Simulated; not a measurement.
Level of theory: DFT PBE, scalar-relativistic, plane waves, PAW. Settings: cutoff 420 eV, Γ-centred meshes spaced at most about 0.3 Å⁻¹, and about 0.25 Å⁻¹ or finer for metals (2π included), Gaussian smearing. No spin polarisation.

Temperature and zero-point effects are left out.

Compare these two cells of LuSc₄O, each relaxed at this level.

A. Space group P4/mmm (No. 123), tetragonal, a = 3.942 Å, c = 8.511 Å. Lu is surrounded by 8 Sc at 3.44 Å and 4 Lu at 3.94 Å; around Sc lie 2 O at 2.44 Å, 5 Sc at 2.79–2.87 Å and 2 Lu at 3.44 Å; O has 8 Sc at 2.44 Å.

B. Space group P4/mmm (No. 123), tetragonal, a = 3.020 Å, c = 13.244 Å. Around Lu lie 4 Lu at 3.02 Å and 8 Sc at 3.42 Å; Sc on its first site has 4 Sc at 3.02 Å, 4 Sc at 3.32 Å and 4 Lu at 3.42 Å; around Sc on its second site lie 4 O at 2.56 Å, 1 Sc at 2.83 Å, 4 Sc at 3.02 Å and 4 Sc at 3.32 Å; O has 8 Sc at 2.56 Å and 4 O at 3.02 Å.

Problem. Which would you expect to be lower, and how large is the difference?

Solution. B is lower, by 0.33 eV/atom. A has space group P4/mmm (No. 123), 22.0 Å³/atom and no gap on its mesh; B has space group P4/mmm (No. 123), 20.1 Å³/atom and no gap. The denser one is the lower, and pressure would at first widen the difference. Both come from invented guesses.

A magnetic state wasn't ruled out in cells without spin, among them P4/mmm at 22.0 Å³/atom, P4/mmm at 20.1 Å³/atom. Cells relaxed within their symmetry can be saddle points.
